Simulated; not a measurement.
SnSe (zincblende), relaxed with r2SCAN. Space group F-43m (No. 216), cubic; a = 6.728 Å in the conventional setting, 38.07 Å³ an atom. Sn has 4 Se at 2.91 Å; Se has 4 Sn at 2.91 Å.

The axes x, y and z are those of this cell:
```yaml
crystal:
  lattice:
    - [0.00000, 3.36398, 3.36398]
    - [3.36398, 0.00000, 3.36398]
    - [3.36398, 3.36398, 0.00000]
  atoms:
    - { symbol: Sn, position: [0.00000, 0.00000, 0.00000] }
    - { symbol: Se, position: [0.25000, 0.25000, 0.25000] }
```

Unstrained: HSE06 gives an indirect gap of 0.304 eV, from W to X; the least direct gap is 1.043 eV at X. Meshes: HSE06 4×4×4. Strains are changes of length per length, and xy shears are angles. After each strain the atoms were relaxed again with r2SCAN within the symmetry that the strain leaves, so tilts or polar shifts that break it weren't tested; points keep the names that they have in the unstrained zone. No spin polarisation. The prototype was imposed, so other structures may be more stable.

(1) Apply uniaxial -1.0 % along [111], other directions held. How far does the gap move, against the unstrained cell?

(2) Estimate what xy shear, engineering strain (angle) +2.0 % does to the gap.

(3) Estimate what uniaxial +3.0 % along x, other directions held does to the gap.

(4) Apply uniaxial +5.0 % along z, other directions held. How far does the gap move, against the unstrained cell?

(5) Order the strained cells by their HSE06 gap, smallest first.
A. xy shear, engineering strain (angle) +2.0 %
B. uniaxial +5.0 % along z, other directions held
C. uniaxial -1.0 % along [111], other directions held
D. uniaxial +3.0 % along x, other directions held

Results:

(1) HSE06: the gap goes from 0.304 to 0.269 eV (-0.035 eV).

(2) HSE06: the gap goes from 0.304 to 0.305 eV (+0.001 eV).

(3) HSE06: the gap goes from 0.304 to 0.356 eV (+0.052 eV).

(4) HSE06: the gap goes from 0.304 to 0.393 eV (+0.089 eV).

(5) C (0.27 eV), A (0.30 eV), D (0.36 eV), B (0.39 eV).

No spin-orbit coupling is included; it can move band edges with weight on the heavy atoms by tenths of an eV.

The meshes of the hybrids are coarse, so their gaps aren't converged to the digits shown.

Cost: 5 timed runs behind this (HSE06 single point; inputs of 2 atoms) took 32 to 41 s of wall time each (median 40 s), on 2 threads (processor not recorded). The program was a development build.
